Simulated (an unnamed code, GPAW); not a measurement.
# Geometry or basis: what sets the conductance of furan-2,5-dithiol between two Ir chains, part 2 of 4

How well does furan-2,5-dithiol between two Ir chains conduct once its atoms have relaxed, and how much do cheaper levels lose?

GPAW 26.7.0 and the unnamed code; unnamed-code plane waves; relaxation of the junction with the lead ends held (the session's first sound run).

So far. Step 2 (Relaxation): The relaxation lowered the energy of the cell by 2.09 eV.

### Step 3. Plane-wave reference (PBE)

Plane waves give the reference curve, free of the bias of atom-centred orbitals.

This step: unnamed-code plane waves; Landauer transmission by layers, zero bias (unnamed code).

File input.yaml:

```yaml
crystal:
  lattice:
    - [14.1198444661, 0.0, 0.0]
    - [0.0, 9.0, 0.0]
    - [0.0, 0.0, 42.6432837293]
  atoms:
    - { symbol: Ir, position: [0.5, 0.5, 0.0269679044] }
    - { symbol: Ir, position: [0.5, 0.5, 0.0809037133] }
    - { symbol: Ir, position: [0.5, 0.5, 0.1348395221] }
    - { symbol: Ir, position: [0.5, 0.5, 0.188775331] }
    - { symbol: Ir, position: [0.5, 0.5, 0.2427111398] }
    - { symbol: Ir, position: [0.5, 0.5, 0.2966469487] }
    - { symbol: Ir, position: [0.4203613456, 0.5006086151, 0.3439748098] }
    - { symbol: Ir, position: [0.4810061318, 0.4998132624, 0.3939672291] }
    - { symbol: S, position: [0.3980468794, 0.5009698966, 0.4373964302] }
    - { symbol: C, position: [0.4171724995, 0.5007703555, 0.4779012435] }
    - { symbol: O, position: [0.49796207, 0.4993807342, 0.4962733667] }
    - { symbol: H, position: [0.2645390667, 0.5031655348, 0.4895871668] }
    - { symbol: C, position: [0.3373540412, 0.5019790876, 0.4977455627] }
    - { symbol: C, position: [0.4685485736, 0.4997426336, 0.527708488] }
    - { symbol: C, position: [0.3694215842, 0.5012626009, 0.5285282962] }
    - { symbol: S, position: [0.5533149845, 0.4982300484, 0.5571681121] }
    - { symbol: H, position: [0.3273068283, 0.5017284618, 0.5498003822] }
    - { symbol: Ir, position: [0.5038539018, 0.4992106696, 0.6069666877] }
    - { symbol: Ir, position: [0.5756627702, 0.496744149, 0.6552294869] }
    - { symbol: Ir, position: [0.5, 0.5, 0.7033530513] }
    - { symbol: Ir, position: [0.5, 0.5, 0.7572888602] }
    - { symbol: Ir, position: [0.5, 0.5, 0.811224669] }
    - { symbol: Ir, position: [0.5, 0.5, 0.8651604779] }
    - { symbol: Ir, position: [0.5, 0.5, 0.9190962867] }
    - { symbol: Ir, position: [0.5, 0.5, 0.9730320956] }
kpoints:
  mp_grid: { grid: [1, 1, 2] }
hamiltonian:
  xc: pbe
scf:
  occupations: { method: fermi_dirac, width: 0.1 }
output:
  transmission:
    leads: [[0, 1]]
    e_range: [-2, 2]
    de: 0.025
    kmesh: [1, 1]
    reduced_basis: true
  write_potential: true
  write_density: true
  volumetric_format: npy
```

Launch:

```bash
$ dft run input.yaml --threads 4 --pin off --max-ram 8192MiB --backend cpu --events-out ev --progress --plain --runs-dir out
```

Numbers of over 12 decimals in the logs are rounded to 6 here.

The log of the run:

```text
[...]
Crystal: 25 atoms, lattice volume = 5419.049 Å³
Basis set: ecut = 420 eV, 105863 PW (Γ)
Bands: 185, of which v1, the nominal top of the filled ones, is band 154 counted from 1 (153 counted from 0)
Symmetry: 1 space group operations
[...]
k-points: 2
[...]
SCF iter   1: F=—  HF=-194311.911695 eV  |F-HF|=—  |Δ(HF+E_count)|=         —  Δρ=1.05e-2  dr2=5.57e1  ethr=1.77e-3  ⟨swp⟩=8.0  Hψ=1543  notcnv=0  defer=4
[...]
SCF iter  12: F=-194311.283634 eV  HF=-194311.283634 eV  |F-HF|=3.51e-8  |Δ(HF+E_count)|=   1.82e-7  Δρ=5.79e-7  dr2=3.90e-8  ethr=3.25e-11  ⟨swp⟩=14.5  Hψ=948  notcnv=0
SCF 1 converged in 12 iterations: F = -194311.283634 eV  dr2 = 3.90e-8
[...]
transmission: 8 of 78 steps passed
transmission: 16 of 78 steps passed
[...]
transmission: 78 of 78 steps passed
WARN: The output density's exchange-correlation potential varies sharply where the density is thin. Do not read a vacuum level from v_tot or v_xc, or from such a field of the output density. On a cell that repeats whose density bears no net charge and no dipole along the vacuum's axis use v_es (v_loc + v_h of the components); under efield.dipole_correction with no amplitude use v_es + v_field, which holds any externa [...]
SCF converged after 12 iterations
Free energy (F): -194311.283634 eV
[...]
Internal energy: -194309.746619 eV  (E = F + TS)
E sigma→0 (E₀):  -194310.515127 eV
Entropy (-TS):   -1.537015 eV (-61.481 meV/atom)
Fermi energy:    -4.029706 eV
[...]
--- Band table (eV) ---
  k-point 0: bands = [... 150 lower, -4.1254, -4.1196, -4.0920, -4.0146, -4.0021, -3.9929, -3.9921, -3.9575, ... 27 higher]
  k-point 1: bands = [... 150 lower, -4.1507, -4.1236, -4.1066, -4.0930, -4.0058, -4.0024, -3.9931, -3.8638, ... 27 higher]
--- Transmission ---
  basis      : 1109 plane waves across, 78 finite elements along
  points     : 1, standing for a mesh of 1 x 1
  filling    : by the input's occupations and mesh, since the crystals that have channels conduct as metals do. If one of these is a semiconductor, that mesh has misplaced its level
  energies   : 161 from -2.000000 to 2.000000 eV about the Fermi level, 0.025000 eV apart; the leads are filled to 0.000000 eV, and channels, transmission and decay are at 0.000000 eV
  crystal 0  : Ir1, at the sites [0, 1], period 2.3000 Å, over 27.60 Å; its Hamiltonian steps by up to 14.4 meV
    offset         : up to 0.0000 Å between an atom of the period and one for which it stands
    filled         : 7.8 meV over the level at which it is neutral
    channels       : 6.000000e0 a spin
    conductance    : 3.5274e14 S/m² at 300 K; may be off by some 0.0 % by where its bands' edges are placed, 0.9 % from the distance to neutral
  junction   : crystal 0 to crystal 0, 0.70 to 41.04 Å
    transmission   : 7.762559e-1 a spin
    conductance    : 4.9897e13 S/m² at 300 K (4.9810e13 on every other energy)
    error estimate : 0.2 % from the energy spacing and 0.0 % from band edges of the leads and from resonances (wavevectors taken as independent; lower de), 4.7 % from the steps of its leads' Hamiltonians or their offsets (lay more layers), 0.4 % from the distance to neutral
    resistance     : 1.7206e-2 Ω µm² beyond half of each lead's own
```

Wall time 6.2 h (4 threads of Arm Neoverse N1, shared host); peak memory 6.2 GiB.

This step gave:

```yaml
free_energy: -194311.2836 eV
lead_level: 0 eV from the Fermi level
transmission_at_the_fermi_level_one_spin: 0.7763
open_channels_of_the_lead_at_the_fermi_level_one_spin: 6
step_of_the_potential_along_the_lead: 14.4 meV
offset_of_the_lead: 0 Å
filling_of_the_lead_less_its_bulk_value_in_size: 7.8 meV
conductance: 0.8184 G₀
```

One spin. The transmission, zone mean by energy, zero at the Fermi level:

```csv
energy (eV),"transmission, zone mean"
-2.000,0.456
-1.900,0.388
-1.800,0.351
-1.700,0.330
-1.600,0.329
-1.500,0.378
-1.400,0.434
-1.300,0.856
-1.275,0.993
-1.200,0.658
-1.100,0.300
-1.000,0.124
-0.900,0.317
-0.800,0.407
-0.700,0.458
-0.600,0.505
-0.500,0.597
-0.400,0.762
-0.300,0.966
-0.250,1.00
-0.200,0.978
-0.100,0.869
0.000,0.776
0.100,1.03
0.200,1.00
0.300,0.998
0.400,0.695
0.500,0.499
0.600,0.624
0.675,0.996
0.700,0.937
0.800,0.179
0.900,0.0467
1.000,0.0191
1.100,0.0112
1.200,0.00809
1.300,0.00665
1.400,0.00591
1.500,0.00544
1.600,0.00503
1.700,0.00457
1.800,0.00403
1.900,0.00344
2.000,0.00285
```

One spin. Table of open channels, zone mean by energy, zero at the Fermi level:

```csv
energy (eV),"open channels, zone mean"
-2.000,3
-1.900,4
-1.800,4
-1.700,4
-1.600,4
-1.500,4
-1.400,6
-1.300,6
-1.200,6
-1.100,6
-1.000,6
-0.900,6
-0.800,6
-0.700,6
-0.600,6
-0.500,6
-0.400,6
-0.300,6
-0.200,6
-0.100,6
0.000,6
0.100,4
0.200,4
0.300,4
0.400,4
0.500,4
0.600,4
0.700,4
0.800,4
0.900,4
1.000,3
1.100,3
1.200,3
1.300,3
1.400,3
1.500,3
1.600,3
1.700,3
1.800,3
1.900,3
2.000,3
```

Crystal 0, spin -, k parallel (0, 0); distinct values, listed up to 1.5 1/Å. The Im kz of the slowest decaying states by energy, zero at the Fermi level:

```csv
energy (eV),decay 1 (Å⁻¹),decay 2 (Å⁻¹),decay 3 (Å⁻¹),decay 4 (Å⁻¹)
-2.0000,0.0382,0.549,0.550,1.31
-1.7500,0.415,0.416,1.28,1.31
-1.5000,0.185,0.186,1.26,1.28
-1.2500,1.23,1.26,1.32,1.40
-1.0000,1.20,1.23,1.30,1.37
-0.7500,1.17,1.20,1.27,1.35
-0.5000,1.15,1.18,1.25,1.33
-0.2500,1.12,1.15,1.22,1.30
0.0000,1.09,1.12,1.19,1.27
0.2500,0.283,0.283,1.06,1.09
0.5000,0.413,0.413,1.03,1.06
0.7500,0.500,0.997,1.03,1.11
1.0000,0.0976,0.567,0.964,1.00
1.2500,0.215,0.620,0.620,0.931
1.5000,0.283,0.665,0.897,0.938
1.7500,0.332,0.702,0.702,0.862
2.0000,0.371,0.735,0.735,0.826
```

Crystal 0, spin -, k parallel (0, 0). The Re kz of states that move upwards by energy, zero at the Fermi level:

```csv
energy (eV),channel 1 (Å⁻¹),channel 2 (Å⁻¹),channel 3 (Å⁻¹),channel 4 (Å⁻¹),channel 5 (Å⁻¹),channel 6 (Å⁻¹)
-2.000,-0.681,-0.680,0.707,-,-,-
-1.800,-0.648,-0.647,0.259,0.724,-,-
-1.600,-0.616,-0.615,0.370,0.741,-,-
-1.400,-0.585,-0.584,0.154,0.154,0.455,0.758
-1.200,-0.555,-0.554,0.382,0.383,0.527,0.776
-1.000,-0.525,-0.524,0.528,0.528,0.591,0.796
-0.800,-0.496,-0.495,0.648,0.652,0.653,0.817
-0.600,-0.466,-0.465,0.698,0.769,0.769,0.841
-0.400,-0.437,-0.437,0.742,0.871,0.888,0.888
-0.200,-0.409,-0.408,0.777,0.908,1.02,1.02
0.000,-0.380,-0.379,0.806,0.951,1.21,1.21
0.200,-0.351,-0.350,0.829,1.00,-,-
0.400,-0.322,-0.321,0.850,1.06,-,-
0.600,-0.293,-0.292,0.868,1.13,-,-
0.800,-0.263,-0.262,0.885,1.22,-,-
1.000,-0.233,-0.232,0.902,-,-,-
1.200,-0.202,-0.201,0.918,-,-,-
1.400,-0.170,-0.168,0.933,-,-,-
1.600,-0.136,-0.134,0.949,-,-,-
1.800,-0.0980,-0.0962,0.964,-,-,-
2.000,-0.0501,-0.0476,0.979,-,-,-
```

The electrostatic potential energy of an electron (with the applied field's), less the Fermi level, planar mean oscillates, so the rows of the table below give means over windows of 2.22 Å about each position, cut where the curve ends. Its first 14 maxima inside the range that stand out by 2 % of the span (Å: eV): 2.4: 5.41, 4.6: 5.41, 7.0: 5.38, 9.2: 5.34, 11.5: 5.24, 13.6: 4.89, 15.7: 4.94, 17.8: 4.76, 19.5: 4.81, 21.9: 4.38, 23.1: 4.10, 24.7: 4.81, 26.9: 4.83, 29.0: 4.88. Its first 14 minima: 1.2: 4.26, 3.4: 4.25, 5.8: 4.24, 8.0: 4.20, 10.4: 4.13, 12.7: 4.00, 14.7: 3.92, 16.9: 3.88, 18.8: 4.32, 21.0: 3.55, 22.5: 3.52, 23.5: 3.93, 25.9: 3.81, 28.0: 3.87.

Electrostatic potential energy of an electron (with the applied field's), less the Fermi level, planar mean against z; means over each step:

```csv
z (Å),"electrostatic potential energy of an electron (with the applied field's), less the Fermi level, planar mean (eV)"
1.11,4.82
3.33,4.81
5.55,4.80
7.77,4.77
9.99,4.71
12.21,4.60
14.43,4.41
16.65,4.38
18.87,4.55
21.09,4.00
23.31,3.98
25.53,4.31
27.75,4.36
29.97,4.51
32.19,4.67
34.41,4.74
36.63,4.79
38.85,4.81
41.07,4.83
```

The valence density, planar mean oscillates, so the rows of the table below give means over windows of 2.22 Å about each position, cut where the curve ends. Its first 14 maxima inside the range that stand out by 2 % of the span (Å: e/Å³): 1.2: 0.114, 3.4: 0.114, 5.8: 0.114, 8.0: 0.114, 10.4: 0.115, 12.6: 0.113, 14.7: 0.115, 16.7: 0.115, 18.4: 0.0310, 21.0: 0.0922, 22.7: 0.0561, 25.9: 0.115, 28.0: 0.114, 30.1: 0.113. Its first 14 minima: 2.4: 0.0179, 4.6: 0.0176, 7.0: 0.0179, 9.2: 0.0176, 11.5: 0.0180, 13.6: 0.0241, 15.7: 0.0211, 17.8: 0.0240, 19.7: 0.0183, 21.9: 0.0418, 24.7: 0.0174, 26.9: 0.0229, 29.0: 0.0233, 31.1: 0.0180.

The valence density, planar mean by z; means over each step:

```csv
z (Å),"valence density, planar mean (e/Å³)"
1.11,0.0596
3.33,0.0596
5.55,0.0596
7.77,0.0594
9.99,0.0593
12.21,0.0596
14.43,0.0628
16.65,0.0617
18.87,0.0252
21.09,0.0568
23.31,0.0432
25.53,0.0600
27.75,0.0623
29.97,0.0609
32.19,0.0596
34.41,0.0596
36.63,0.0595
38.85,0.0593
41.07,0.0591
```

T at the Fermi level is 0.776 of 6 open channels a spin, without spin-orbit coupling, which is large for these atoms.

### Step 4. Double-zeta polarised basis

The script solves lead and junction separately, takes H and S in the orbital basis, and joins semi-infinite leads through their self-energies; the dzp basis is the working standard.

This step: GPAW LCAO, PAW setups; Landauer transmission from Green's functions with principal layers (ASE), zero bias (GPAW 26.7.0).

File run.py:

```python
import json
import numpy as np
from ase import Atoms
from ase.transport.calculators import TransportCalculator
from gpaw import GPAW, FermiDirac
from gpaw.lcao.tools import get_lcao_hamiltonian
from scipy.linalg import eigh

# The junction with lead layers at both ends, along the third cell vector
device = Atoms(
    ['Ir', 'Ir', 'Ir', 'Ir', 'Ir', 'Ir', 'Ir', 'Ir', 'S', 'C', 'O', 'H', 'C', 'C', 'C', 'S', 'H', 'Ir', 'Ir', 'Ir', 'Ir', 'Ir', 'Ir', 'Ir', 'Ir'],
    positions=[
        [7.05992, 4.50000, 1.15000],
        [7.05992, 4.50000, 3.45000],
        [7.05992, 4.50000, 5.75000],
        [7.05992, 4.50000, 8.05000],
        [7.05992, 4.50000, 10.35000],
        [7.05992, 4.50000, 12.65000],
        [5.93544, 4.50548, 14.66822],
        [6.79173, 4.49832, 16.80006],
        [5.62036, 4.50873, 18.65202],
        [5.89041, 4.50693, 20.37928],
        [7.03115, 4.49443, 21.16273],
        [3.73525, 4.52849, 20.87760],
        [4.76339, 4.51781, 21.22551],
        [6.61583, 4.49768, 22.50322],
        [5.21618, 4.51136, 22.53818],
        [7.81272, 4.48407, 23.75948],
        [4.62152, 4.51556, 23.44529],
        [7.11434, 4.49290, 25.88305],
        [8.12827, 4.47070, 27.94114],
        [7.05992, 4.50000, 29.99328],
        [7.05992, 4.50000, 32.29328],
        [7.05992, 4.50000, 34.59328],
        [7.05992, 4.50000, 36.89328],
        [7.05992, 4.50000, 39.19328],
        [7.05992, 4.50000, 41.49328]],
    cell=[[14.11984, 0.0, 0.0], [0.0, 9.0, 0.0], [0.0, 0.0, 42.64328]],
    pbc=True)

# One principal layer of the lead: the first 5 atoms of the device
lead = Atoms(
    ['Ir', 'Ir', 'Ir', 'Ir', 'Ir'],
    positions=[
        [7.05992, 4.50000, 1.15000],
        [7.05992, 4.50000, 3.45000],
        [7.05992, 4.50000, 5.75000],
        [7.05992, 4.50000, 8.05000],
        [7.05992, 4.50000, 10.35000]],
    cell=[[14.11984, 0.0, 0.0], [0.0, 9.0, 0.0], [0.0, 0.0, 11.5]],
    pbc=True)

settings = dict(mode='lcao', basis='dzp', xc='PBE', h=0.18,
                occupations=FermiDirac(0.1), maxiter=250,
                mixer=dict(beta=0.1, nmaxold=8, weight=100.0),
                convergence=dict(density=0.0001))
energies = np.arange(-2, 2 + 1e-9, 0.025)
eta = 0.0001
n1, n2 = 1, 1
# k and -k transmit alike, so half of the mesh across the current serves
mesh = [(i, j) for i in range(n1) for j in range(n2) if (i, j) <= (-i % n1, -j % n2)]
weights = np.array([1 if (i, j) == (-i % n1, -j % n2) else 2 for i, j in mesh]) / (n1 * n2)

# [... helper functions left out ...]
fermi_lead = ground_state(lead, (1, 1, 10), 'lead.txt')
fermi_device = ground_state(device, (1, 1, 2), 'device.txt')
# [... loop over the mesh left out, but for ...]
        # Shift the lead onto the potential of the device's first layer
        shift = ((H[:, 0, 0] - H0[:, 0, 0]) / S0[0, 0]).real.mean()
# [...]
kT = 8.617333e-5 * 300
bias = [0.1, 0.2, 0.5, 1.0, 1.5, 2.0]
# [... integrals and printing left out ...]
```

Launch:

```bash
$ OMP_NUM_THREADS=1 OPENBLAS_NUM_THREADS=1 python run.py
```

The log of the run:

```text
basis functions: device 533, principal layer 135
Fermi level: lead -4.4300 eV, device -4.1680 eV; lead shifted by -0.0095 eV
largest coupling past the next layer 1.48e-06 eV, largest misfit of the first layer 0.148 eV
  E-E_F (eV)   T (one spin)  [channel counts left out]
    -2.000    4.1018e-01
    -1.975    3.9699e-01
    -1.950    3.8508e-01
    -1.925    3.7429e-01
    -1.900    3.6455e-01
    -1.875    3.5580e-01
    -1.850    3.4800e-01
    -1.825    3.4114e-01
    -1.800    3.3526e-01
    -1.775    3.3038e-01
    -1.750    3.2657e-01
    -1.725    3.2387e-01
    -1.700    3.2239e-01
    -1.675    3.2220e-01
    -1.650    3.2335e-01
    -1.625    3.2596e-01
[...]
1.825    3.6114e-03
     1.850    3.3737e-03
     1.875    3.1278e-03
     1.900    2.8705e-03
     1.925    2.5924e-03
     1.950    2.4378e-03
     1.975    2.3802e-03
     2.000    2.3507e-03
conductance at 300 K: 0.81651 G0 a cell; thermopower 1.029 uV/K
current from the zero-bias T(E) at 0.1 V: 6.3814 uA
current from the zero-bias T(E) at 0.2 V: 13.139 uA
current from the zero-bias T(E) at 0.5 V: 35.701 uA
current from the zero-bias T(E) at 1.0 V: 60.887 uA
current from the zero-bias T(E) at 1.5 V: 79.515 uA
current from the zero-bias T(E) at 2.0 V: 85.991 uA
```

Numbers from this step:

```
conductance                                    : 0.8165 G₀
largest coupling past the next principal layer : 1.48e-6 eV
largest misfit of the first principal layer    : 0.1484 eV
shift that aligns the lead                     : -0.009549 eV
basis functions of the junction                : 533
basis functions of a principal layer           : 135
transmission at the Fermi level (one spin)     : 0.7992
```

One spin. The transmission, zone mean by energy, zero at the Fermi level:

energy (eV), transmission, zone mean and a bar:
```
   -2.000       0.41 ############
   -1.900       0.36 ###########
   -1.800       0.34 ##########
   -1.700       0.32 #########
   -1.600       0.33 ##########
   -1.500       0.37 ###########
   -1.400       0.49 ##############
   -1.300       0.70 ####################
   -1.225       1.01 #############################
   -1.200       0.92 ###########################
   -1.100       0.34 ##########
   -1.000       0.21 ######
   -0.900       0.23 #######
   -0.800       0.30 #########
   -0.700       0.35 ##########
   -0.600       0.36 ##########
   -0.500       0.39 ###########
   -0.400       0.52 ###############
   -0.300       0.81 #######################
   -0.200       1.01 #############################
   -0.100       0.90 ##########################
    0.000       0.80 #######################
    0.100       1.02 ##############################
    0.125       1.03 ##############################
    0.200       1.01 #############################
    0.300       0.93 ###########################
    0.400       0.54 ################
    0.500       0.43 ############
    0.600       0.73 #####################
    0.650       1.00 #############################
    0.700       0.56 ################
    0.800       0.09 ###
    0.900       0.03 #
    1.000       0.02 
    1.100       0.01 
    1.200       0.01 
    1.300       0.01 
    1.400       0.01 
    1.500       0.01 
    1.600       0.01 
    1.700       0.00 
    1.800       0.00 
    1.900       0.00 
    2.000       0.00
```

Not self-consistent under bias; the bias window is split evenly. Table of current through one cell, from the zero-bias transmission by bias:

```csv
bias (V),"current through one cell, from the zero-bias transmission (μA)"
0.100,6.38
0.200,13.1
0.500,35.7
1.000,60.9
1.500,79.5
2.000,86.0
```

The transmission of the three most open eigenchannels by energy, zero at the Fermi level:

```csv
energy (eV),channel 1,channel 2,channel 3
-2.000,0.363,0.0459,0.00163
-1.900,0.325,0.0382,0.00172
-1.800,0.303,0.0301,0.00175
-1.700,0.299,0.0214,0.00183
-1.600,0.316,0.0118,0.00201
-1.500,0.368,0.00401,0.00120
-1.400,0.478,0.0102,1.1e-4
-1.300,0.688,0.0119,2.0e-4
-1.200,0.903,0.0125,3.0e-4
-1.100,0.327,0.0163,3.4e-4
-1.000,0.184,0.0285,3.7e-4
-0.900,0.165,0.0604,4.2e-4
-0.800,0.184,0.114,4.8e-4
-0.700,0.202,0.146,5.4e-4
-0.600,0.235,0.125,5.7e-4
-0.500,0.311,0.0829,6.2e-4
-0.400,0.465,0.0557,6.7e-4
-0.300,0.768,0.0408,6.8e-4
-0.200,0.979,0.0329,6.3e-4
-0.100,0.872,0.0284,4.8e-4
0.000,0.772,0.0274,2.9e-4
0.100,0.975,0.0477,8.4e-5
0.200,0.975,0.0346,5.1e-5
0.300,0.903,0.0252,3.4e-5
0.400,0.520,0.0200,2.4e-5
0.500,0.412,0.0167,1.6e-5
0.600,0.715,0.0137,1.1e-5
0.700,0.551,0.0116,6.2e-6
0.800,0.0856,0.00905,2.7e-6
0.900,0.0247,0.00541,3.0e-7
1.000,0.0105,0.00478,1.6e-7
1.100,0.00568,0.00459,5.6e-8
1.200,0.00457,0.00357,0
1.300,0.00461,0.00250,1.1e-7
1.400,0.00463,0.00190,7.0e-7
1.500,0.00451,0.00153,2.6e-6
1.600,0.00420,0.00126,7.2e-6
1.700,0.00369,0.00101,1.7e-5
1.800,0.00313,6.9e-4,2.8e-5
1.900,0.00268,1.8e-4,1.6e-5
2.000,0.00235,8.7e-12,1.9e-12
```

At the Fermi level T is 0.799 against 0.776 in plane waves. Couplings past the next layer reach 1.5e-6 eV, small enough to drop; the matrix elements of the cell's first layer differ from the bulk lead's by up to 0.15 eV. That layer keeps its own values in the calculation, and only beyond it is the lead taken as perfect. The Fermi levels of lead and junction count from different zeros of potential, one for each periodic cell; with both set to zero, the small remaining shift is what aligns them. Without spin-orbit coupling, which is large for these atoms, channel counts and T are those of the scalar-relativistic bands. By hand: G = 0.8165 × 77.48 μS = 63.3 μS, a resistance of 15.8 kΩ; at 0.1 V a linear junction would pass 6.33 μA, and the integral over the bias window gives 6.38 μA.

[end of part 2 of 4]

[Logs are printed without paths, hosts, clocks, repeated set-up lines and the standing remarks that a program may print on its own settings, such as how far it seeks lower states.]

[Hosts, paths, dates, database ids (printed as entryN), source tags and the programs' standing remarks are cut or masked in the printed files.]
